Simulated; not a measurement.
An added N started as a split pair with a Ti atom in anatase TiO2, 109 atoms, charge −1

All numbers come from an electronic-structure code (PAW, plane waves, no spin–orbit coupling) at the single k point (¼, ¼, ¼) without its symmetry partners. The atoms were relaxed with PBEsol in a fixed cell; other functionals are single points on those atoms unless said otherwise. The valence top and gap of the host come from its small cell on a dense mesh, with the band extrema sought between the mesh points, lined up by the mean potential, PBEsol gap 2.10 eV, HSE06 gap 3.65 eV, r²SCAN gap 2.54 eV. The charge correction uses an assumed dielectric constant of 40.

Relaxed structure:

```
Ti O N
1.0
    11.31128    0.00001   -0.00003
     0.00001   11.31128   -0.00003
    -0.00002   -0.00002    9.54839
Ti O N
36 72 1
Direct
  0.99981 0.99833 0.00042
  0.99981 0.33221 0.00040
  0.99965 0.66526 0.99938
  0.33353 0.99862 0.99946
  0.33351 0.33194 0.99947
  0.33321 0.66527 0.00064
  0.66613 0.99836 0.99965
  0.66610 0.33216 0.99962
  0.66597 0.66529 0.99987
  0.00099 0.16525 0.24983
  0.00072 0.49921 0.24979
  0.00072 0.83127 0.24977
  0.33473 0.16528 0.25037
  0.33336 0.49819 0.25076
  0.33338 0.83236 0.25069
  0.66735 0.16529 0.24987
  0.66811 0.49861 0.25076
  0.66809 0.83195 0.25079
  0.16651 0.99876 0.75020
  0.16651 0.33176 0.75018
  0.16728 0.66525 0.75043
  0.49993 0.99767 0.74848
  0.49992 0.33265 0.74850
  0.49922 0.66517 0.74724
  0.83349 0.99862 0.75001
  0.83350 0.33178 0.75004
  0.83214 0.66522 0.75000
  0.16715 0.16525 0.50024
  0.16834 0.49779 0.49927
  0.16836 0.83272 0.49929
  0.50145 0.16526 0.50155
  0.50126 0.50061 0.50023
  0.50122 0.82989 0.50021
  0.83463 0.16522 0.50007
  0.83333 0.49780 0.49923
  0.83336 0.83257 0.49921
  0.00107 0.99855 0.20798
  0.00103 0.33196 0.20796
  0.00059 0.66525 0.20653
  0.33614 0.99908 0.20674
  0.33617 0.33143 0.20675
  0.33218 0.66525 0.21047
  0.66555 0.99889 0.20660
  0.66555 0.33162 0.20661
  0.66981 0.66526 0.20965
  0.00086 0.16526 0.45570
  0.00079 0.50031 0.45655
  0.00077 0.83016 0.45657
  0.33394 0.16520 0.45867
  0.33100 0.48077 0.45397
  0.33103 0.84973 0.45404
  0.66863 0.16526 0.45755
  0.67091 0.48177 0.45410
  0.67092 0.84881 0.45400
  0.99998 0.16526 0.04238
  0.99950 0.49828 0.04184
  0.99951 0.83225 0.04187
  0.33239 0.16526 0.04246
  0.33353 0.49827 0.04269
  0.33352 0.83226 0.04267
  0.66714 0.16526 0.04193
  0.66619 0.49841 0.04256
  0.66617 0.83212 0.04252
  0.99986 0.99894 0.79344
  0.99985 0.33149 0.79343
  0.99997 0.66522 0.79164
  0.33251 0.00016 0.79228
  0.33251 0.33028 0.79229
  0.32999 0.66513 0.79848
  0.66680 0.99778 0.79186
  0.66679 0.33265 0.79186
  0.66906 0.66520 0.79661
  0.16807 0.16525 0.29225
  0.16675 0.50046 0.29059
  0.16677 0.83003 0.29065
  0.50095 0.16526 0.29338
  0.50060 0.50639 0.29509
  0.50057 0.82412 0.29502
  0.83395 0.16524 0.29167
  0.83472 0.49998 0.29044
  0.83473 0.83050 0.29040
  0.16650 0.99806 0.95819
  0.16649 0.33250 0.95819
  0.16542 0.66531 0.95925
  0.49991 0.99917 0.95728
  0.49990 0.33136 0.95728
  0.50013 0.66531 0.95736
  0.83314 0.99852 0.95796
  0.83313 0.33201 0.95793
  0.83393 0.66528 0.95817
  0.16183 0.99968 0.54372
  0.16190 0.33080 0.54373
  0.17407 0.66525 0.54082
  0.50481 0.99881 0.54282
  0.50469 0.33169 0.54283
  0.43058 0.66517 0.54805
  0.83987 0.99971 0.54383
  0.83986 0.33074 0.54379
  0.82700 0.66525 0.54048
  0.16687 0.16523 0.70853
  0.16671 0.49859 0.70669
  0.16679 0.83188 0.70670
  0.49854 0.16522 0.70752
  0.49449 0.49708 0.71005
  0.49431 0.83338 0.71000
  0.83158 0.16522 0.70868
  0.83360 0.49864 0.70653
  0.83359 0.83180 0.70655
  0.55731 0.66531 0.54492
```

Chemical potentials μ are those of reference phases of the elements at zero temperature by the same functional (the usual solids, diamond for C, grey Sn, and the molecules H2, N2, O2, F2, Cl2, Br2 and S8).

```tsv
functional	E(defect) − E(host) − Σ nμ + q·E_VBM (eV)	monopole (eV)	alignment (eV)	formation energy at E_F = VBM (eV)	moment (μB)	wall time, shared host
PBEsol	5.15	0.05	-0.06	5.14	0 (no spin)	21 s on NVIDIA GB200 (relaxation)
```

Estimate the formation energy and moment that HSE06 gives on these atoms.

6.82 eV at E_F = VBM (6.82 eV before the monopole term 0.05 eV and the alignment -0.05 eV), moment 0 (no spin). r²SCAN gives 5.81 eV.

HSE06 one-electron levels near the gap (the ten most localised at most), from the host's valence top, not corrected for the charge's images:

```
level (eV)  spin  filling  atoms sharing it  element of the atom with most weight
     -0.29  both     2.00              53.9                                spread
     -0.28  both     2.00              52.3                                spread
     -0.28  both     2.00              53.7                                spread
     -0.27  both     2.00              52.5                                spread
     -0.26  both     2.00              49.7                                spread
     -0.24  both     2.00              58.0                                spread
     -0.22  both     2.00              47.9                                spread
     -0.08  both     2.00              60.7                                spread
      0.50  both     2.00               8.4                                     N
      0.87  both     2.00               4.9                                     N
```

r²SCAN one-electron levels near the gap (the ten most localised at most), from the host's valence top, not corrected for the charge's images:

```csv
level (eV),spin,filling,atoms sharing it,element of the atom with most weight
-0.28,both,2.00,57.6,spread
-0.27,both,2.00,47.5,spread
-0.27,both,2.00,56.4,spread
-0.26,both,2.00,57.5,spread
-0.25,both,2.00,51.3,spread
-0.24,both,2.00,58.9,spread
-0.21,both,2.00,51.1,spread
-0.08,both,2.00,61.1,spread
0.40,both,2.00,9.2,N
0.78,both,2.00,5.1,N
```

All elements are taken at their own reference at once; growth conditions shift these energies, within the limits that competing phases set.

One k point and a cell of this size can leave errors of several tenths of an eV in such numbers.
